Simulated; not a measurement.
A single-point calculation of an ordered 8-atom cell of InGa₃N₄ on the zincblende lattice (P-4m2) with a PAW code, at the level PBE+SOC. Cell and atoms come from a relaxation with r2SCAN.

```yaml
crystal:
  lattice:
    - [3.2576606463, 0.0, 0.0]
    - [0.0, 3.2576606463, 0.0]
    - [0.0, 0.0, 9.3006318218]
  atoms:
    - { symbol: Ga, position: [0.0, 0.0, 0.7645209148] }
    - { symbol: "N", position: [0.0, 0.5, 0.8823748203] }
    - { symbol: Ga, position: [0.5, 0.5, 0.0] }
    - { symbol: "N", position: [0.5, 0.0, 0.1176251797] }
    - { symbol: Ga, position: [0.0, 0.0, 0.2354790852] }
    - { symbol: "N", position: [0.0, 0.5, 0.3520366159] }
    - { symbol: In, position: [0.5, 0.5, 0.5] }
    - { symbol: "N", position: [0.5, 0.0, 0.6479633841] }
kpoints:
  mp_grid: { grid: [8, 8, 4] }
  band_path:
    path:
      - [0.0, 0.0, 0.0]
      - [0.0, 0.5, 0.0]
      - [0.5, 0.5, 0.0]
      - [0.0, 0.0, 0.5]
      - [0.0, 0.5, 0.5]
      - [0.5, 0.5, 0.5]
    npoints: 1
hamiltonian:
  xc: pbe
scf:
  occupations: { method: fermi_dirac, width: 0.02 }
  n_extra_bands: 12
magnetization:
  noncollinear: true
  spin_orbit: true
output:
  forces: true
  stress: true
  eigenvalues: true
```

In the abridged output below, numbers in square brackets stand for lines, or ends of lines, that were taken out.
```
Functional definition: PBE
Crystal: 8 atoms, lattice volume = 98.702 Å³
[1]
Bands: 84, of which v1, the nominal top of the filled ones, is band 72 counted from 1 (71 counted from 0)
Symmetry: 8 space group operations + 8 with time reversal
Magnetic group: BNS 115.284 (UNI 944)
k-points: 45 of 256 (time reversal used)
NSCF: frozen V_eff on 6 k-points
SCF converged after 10 iterations
Free energy (F): -18487.161161 eV
Fermi energy:    10.286678 eV
--- Per-component energies (eV) ---
  E_band       = -10.455157
  E_kinetic    = 1115.488036
  E_local      = -7231.203682
  E_nonlocal   = 1838.662732
  E_hartree    = 3241.787979
  E_xc         = -661.026889
  E_vxc        = -577.270074
  E_paw        = -10649.091213
  E_vpaw       = -1639.706156
  E_ewald      = -6141.778216
--- Forces (eV/Å), atoms counted from 1 ---
  atom   1  Ga      0.00000      0.00000    -0.02655
  atom   2  N       0.00000      0.00000    -0.00010
  atom   3  Ga      0.00000      0.00000      0.00000
  atom   4  N       0.00000      0.00000      0.00010
  atom   5  Ga      0.00000      0.00000      0.02655
  atom   6  N       0.00000      0.00000      0.03098
  atom   7  In      0.00000      0.00000      0.00000
  atom   8  N       0.00000      0.00000    -0.03098
--- Stress (GPa, compression-positive) ---
[2]
--- Band table (eV; the first three rows and the last of 45) ---
  k-point 0: bands = […, 8.6063, 8.6063, 9.6144, 9.6144, 9.8260, 9.8260, 9.8335, 9.8335, 10.7240, 10.7240, 13.1044, 13.1044, 13.8243, 13.8243, …]
  k-point 1: bands = […, 8.8997, 8.8997, 9.0237, 9.0237, 9.7180, 9.7180, 9.7331, 9.7331, 11.3292, 11.3292, 13.0417, 13.0417, 13.5028, 13.5028, …]
  k-point 2: bands = […, 9.1575, 9.1575, 9.1778, 9.1778, 9.5382, 9.5382, 9.5615, 9.5615, 12.0547, 12.0547, 12.5456, 12.5456, 13.4635, 13.4635, …]
  k-point 44: bands = […, 6.7606, 6.7606, 6.8217, 6.8217, 6.8654, 6.8654, 7.0108, 7.0108, 13.8629, 13.8629, 13.9309, 13.9309, 14.3976, 14.3976, …]
```

Question: Give the withheld lines. They hold the stress, cutoff and plane waves at Γ.

Answer:
```
[1]
Basis set: ecut = 420 eV, 1967 PW (Γ)
[2]
        5.482935       0.000000       0.000000
        0.000000       5.482935       0.000000
        0.000000       0.000000       5.429921
  P = ⅓ Tr σ = 5.4653 GPa (54.653 kbar)
```

The file bands.tsv (bands near the Fermi energy, numbered from 0, rounded):
```tsv
# k_distance	band_62	band_63	band_64	band_65	band_66	band_67	band_68	band_69	band_70	band_71	band_72	band_73	band_74	band_75	band_76	band_77	band_78	band_79
# fermi_ev = 10.286678
# [0, 0, 0] at k_distance = 0.000000
# [0, 0.5, 0] at k_distance = 0.964371
# [0.5, 0.5, 0] at k_distance = 1.928742
# [0, 0, 0.5] at k_distance = 3.333775
# [0, 0.5, 0.5] at k_distance = 4.298146
# [0.5, 0.5, 0.5] at k_distance = 5.262516
# levels_relative_to = fermi_ev
0.000	-1.731	-1.731	-1.680	-1.680	-0.672	-0.672	-0.461	-0.461	-0.453	-0.453	0.437	0.437	2.818	2.818	3.538	3.538	3.699	3.699
0.964	-1.724	-1.724	-1.698	-1.698	-1.478	-1.478	-1.440	-1.440	-0.874	-0.874	3.294	3.294	3.486	3.486	5.248	5.248	5.363	5.363
1.929	-3.958	-3.958	-3.283	-3.283	-3.122	-3.122	-3.082	-3.082	-2.883	-2.883	2.650	2.650	2.701	2.701	5.489	5.489	5.505	5.505
3.334	-2.126	-2.126	-1.129	-1.129	-1.109	-1.109	-0.749	-0.749	-0.725	-0.725	1.768	1.768	2.259	2.259	3.177	3.177	3.549	3.549
4.298	-2.255	-2.255	-1.738	-1.738	-1.722	-1.722	-1.697	-1.697	-0.876	-0.876	3.810	3.810	3.947	3.947	4.632	4.632	4.764	4.764
5.263	-3.573	-3.573	-3.526	-3.526	-3.465	-3.465	-3.421	-3.421	-3.276	-3.276	3.576	3.576	3.644	3.644	4.111	4.111	4.122	4.122
```
In order the rows are Γ, X, M, Z, R, A.

With PBE+SOC the gap is 0.89 eV and direct, at Γ. Edges are sought over the mesh and the listed points. The mean pressure at these positions is +5.47 GPa, compression counted positive. The largest force is 0.03 eV/Å.

Command: `dft run input.yaml --threads 4 --pin off --max-ram 6451MiB --backend cpu --events-out ev --progress --plain --runs-dir out`.

Question: It ran on 4 threads of Arm Neoverse V1 (shared host). About how long did it take, and what peak of host memory did it reach?

Answer: About 44 s, with a peak of 1.4 GiB.

All values are calculated for a non-magnetic cell, which may be hypothetical.
